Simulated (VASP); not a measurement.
## From VASP inputs to the unnamed code: K2S (strained antifluorite)

INCAR

```
SIGMA = 0.02
NSW = 0
NBANDS = 19
LASPH = .TRUE.
ISMEAR = -1
ENCUT = 520
ISIF = 2
IBRION = -1
LCHARG = .FALSE.
PREC = Accurate
LREAL = .FALSE.
GGA = PE
EDIFF = 1E-7
NELM = 120
LWAVE = .FALSE.
```

KPOINTS

```
KPOINTS created by Atomic Simulation Environment
0
Gamma
6 6 6
0 0 0
```

KPOINTS_OPT

```
special points
7
Reciprocal
0.0000000000 0.0000000000 0.0000000000 1
0.5000000000 0.0000000000 0.5000000000 1
0.6250000000 0.2500000000 0.6250000000 1
0.3750000000 0.3750000000 0.7500000000 1
0.5000000000 0.5000000000 0.5000000000 1
0.5000000000 0.2500000000 0.7500000000 1
0.5000000000 0.5000000000 0.0000000000 1
```

POSCAR

```
S  K
 1.0000000000000000
     0.0000000000000000    3.7027568515999998    3.7397844200999999
     3.7027568515999998    0.0000000000000000    3.7397844200999999
     3.7027568515999998    3.7027568515999998    0.0000000000000000
 S   K
   1   2
Cartesian
  0.0000000000000000  0.0000000000000000  0.0000000000000000
  1.8513784257999997  1.8513784257999997  1.8698922100499997
  5.5541352773999986  5.5541352773999986  5.6096766301500001
```

VASP ran with the recommended PBE PAW datasets (24 valence electrons in the cell).

Problem. Translate these files to an unnamed-code input.

Solution. 

```yaml
crystal:
  lattice:
    - [0.0, 3.7027568516, 3.7397844201]
    - [3.7027568516, 0.0, 3.7397844201]
    - [3.7027568516, 3.7027568516, 0.0]
  atoms:
    - { symbol: S, position: [0.0, 0.0, 0.0] }
    - { symbol: K, position: [0.25, 0.25, 0.25] }
    - { symbol: K, position: [0.75, 0.75, 0.75] }
kpoints:
  mp_grid: { grid: [6, 6, 6] }
  band_path:
    path:
      - [0.0, 0.0, 0.0]
      - [0.5, 0.0, 0.5]
      - [0.625, 0.25, 0.625]
      - [0.375, 0.375, 0.75]
      - [0.5, 0.5, 0.5]
      - [0.5, 0.25, 0.75]
      - [0.5, 0.5, 0.0]
    npoints: 1
hamiltonian:
  xc: pbe
scf:
  occupations: { method: fermi_dirac, width: 0.02 }
  n_extra_bands: 4
output:
  forces: true
  stress: true
  eigenvalues: true
```

Other inputs would serve too.

```csv
,VASP,unnamed code
gap between bands v and c,2.35 eV,2.35 eV
least direct gap,2.54 eV,2.54 eV
pressure,0.3 GPa,0.2 GPa
```

The two codes use different PAW datasets and cutoffs. VASP's cell holds 24 valence electrons and the unnamed code's 24. The unnamed code's stress includes a Pulay correction; VASP's doesn't.

Timing: the PBE single point behind this (3 atoms in its input) took 74 s of wall time on one MPI rank of Intel Xeon Platinum 8488C. The command was `mpirun -np 1 vasp_std`. The host was shared with other jobs, which can slow a run.
